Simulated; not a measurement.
ScGe₄: start and end of a relaxation

A trial structure of ScGe₄ was built thus: 4-connected net of one element, guests in its cages (P2, No. 3) (guest Sc). Lengths were set from tabulated atomic sizes, so they are only a guess.

start:

Space group P2 (No. 3). a = 4.152 Å, b = 4.728 Å, c = 4.302 Å, α = 90.00°, β = 92.69°, γ = 90.00°
```tsv
atom	site	symmetry	x	y	z
Sc	1d	2	0.5000	0.5000	0.5000
Ge	2e	1	0.8682	0.9001	0.7480
Ge	1c	2	0.5000	0.1569	0.0000
Ge	1a	2	0.0000	0.4605	0.0000
```

Theory: DFT PBE, scalar-relativistic, plane waves, PAW. Cutoff 420 eV, Gaussian smearing, Γ-centred meshes. Cell and atoms relax first on a coarse mesh and then on a finer one. In between, the cell is made exact in the group found at 0.06 Å. In metals the finer mesh still leaves noise of several meV/atom or more. The steps can't lower the symmetry of their start. No spin polarisation in the relaxation; trial moments died out in a coarse test.

end:

Space group P2 (No. 3). a = 4.006 Å, b = 6.226 Å, c = 4.205 Å, α = 90.00°, β = 92.46°, γ = 90.00°
```
atom  site  symmetry       x       y       z
  Sc    1d         2  0.5000  0.4864  0.5000
  Ge    2e         1  0.7986  0.8779  0.7257
  Ge    1c         2  0.5000  0.1886  0.0000
  Ge    1a         2  0.0000  0.4867  0.0000
```

The symmetry stays P2 (No. 3). The volume per atom grows by 24.2 %, from 16.9 to 21.0 Å³. The shortest distance goes from 2.27 Å (Ge–Ge) to 2.54 Å (Ge–Ge). The energy falls by about 0.61 eV/atom (the start's value is from the coarse mesh).

```
Volume per atom                            : 20.95 Å³
Density                                    : 5.32 g/cm³
Formation energy                           : −0.07 eV/atom
Gap on the 10×6×10 mesh of the 5-atom cell : 0 eV (a metal)
```

Energies over the elements count from the elements' standard structures at the same level, with no fitted energy shifts. A negative formation energy is needed for stability but isn't enough: competing phases decide.

The last run used Gaussian smearing of 0.10 eV. Symmetry constrained the relaxation, so the result can be a saddle point. In all, the 3 runs took 20 min on 1 thread of Arm Neoverse V1 (shared host).
